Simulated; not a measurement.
Si₂Ge₂Ir: a bulk modulus from differences

The structure comes from a proposed guess, relaxed at this level; another structure or a mixture of phases may lie lower.

Method: DFT PBE, scalar-relativistic, plane waves, PAW. Cutoff 420 eV, Γ-centred 6×6×6 mesh (10-atom cell), Gaussian smearing of 0.10 eV, no spin polarisation.

```cif
data_structure
_symmetry_space_group_name_H-M 'P4bm'
_symmetry_Int_Tables_number 100
_cell_length_a 5.7935
_cell_length_b 5.7935
_cell_length_c 5.0455
_cell_angle_alpha 90.000
_cell_angle_beta 90.000
_cell_angle_gamma 90.000
_cell_volume 169.35
loop_
_atom_site_label
_atom_site_type_symbol
_atom_site_symmetry_multiplicity
_atom_site_Wyckoff_symbol
_atom_site_fract_x
_atom_site_fract_y
_atom_site_fract_z
_atom_site_occupancy
Si1 Si 4 c 0.64748 0.85252 0.24916 1
Ge1 Ge 4 c 0.73735 0.76265 0.71894 1
Ir1 Ir 2 a 0.00000 0.00000 0.03380 1
```

The cell was set to several volumes, with shape and atoms relaxed at each where symmetry leaves them free. Pressure is positive in compression, and energies count from the lowest row. No row has a gap on its mesh.

```
row  V (Å³/atom)  P (GPa)  ΔE (meV/atom)
  1       14.903    16.74           94.5
  2       15.411        ?              ?
  3       15.919     6.87           23.1
  4       16.427     3.64            5.7
  5       16.935     0.01            0.0
  6       17.443    -3.26            5.2
  7       17.951    -6.07           20.2
  8       18.629    -9.06           52.7
```

Problem. Find B = −V·ΔP/ΔV from rows 4 and 6 and from rows 1 and 3, and from the two its slope B′ and its value B0 at zero pressure.

Solution. Rows 4 and 6 give −(16.427 + 17.443)/2 × (-3.26 − (3.64))/(17.443 − 16.427) = 115.0 GPa at a mean pressure of 0.19 GPa. Rows 1 and 3 give −(14.903 + 15.919)/2 × (6.87 − (16.74))/(15.919 − 14.903) = 149.7 GPa at a mean pressure of 11.80 GPa. So B′ = (149.7 − 115.0)/(11.80 − (0.19)) = 2.99 and B0 = 115.0 − 2.99 × (0.19) = 114.4 GPa. A third-order Birch–Murnaghan fit to all the energies gives B0 = 109.4 GPa and B′ = 2.1.

Problem. Estimate the pressure and energy of row 2.

Solution. From row 5, V0 = 16.935 × (1 + (0.01)/114.4) = 16.936 Å³/atom. Murnaghan's form P = (B0/B′)·[(V0/V)^B′ − 1] gives (114.4/2.99) × [(16.936/15.411)^2.99 − 1] = 12.47 GPa; the computed pressure is 11.07 GPa, so the estimate is off by +1.40 GPa. The work of compression from row 3, with the mean of the two pressures, gives ΔE = 23.1 + (12.47 + 6.87)/2 × (15.919 − 15.411)/160.2 × 1000 = 53.8 meV/atom (1 eV/Å³ = 160.2 GPa); the computed value is 50.8 meV/atom.

These runs have no spin–orbit coupling, which can matter for Ir. All volumes keep the k mesh of the relaxed cell. A later test with randomly moved atoms ended 1 meV/atom lower, in P4bm at a loose tolerance, which is no clear verdict on its stability.

Wall-clock times with 10 atoms in the input, where recorded: PBE cell relaxation (2 runs), 60 s to 4.3 min each; PBE fixed-volume relaxation (7 runs), 2.1 to 6.7 min each. They ran on one thread of Intel Xeon Platinum 8375C (Ice Lake). Launch command: `dft run input.yaml --threads 1 --pin off --max-ram 2560MiB --backend cpu --events-out ev --progress --plain --runs-dir out`. This isn't a like-for-like benchmark. The hosts were shared, and the program was a development build.
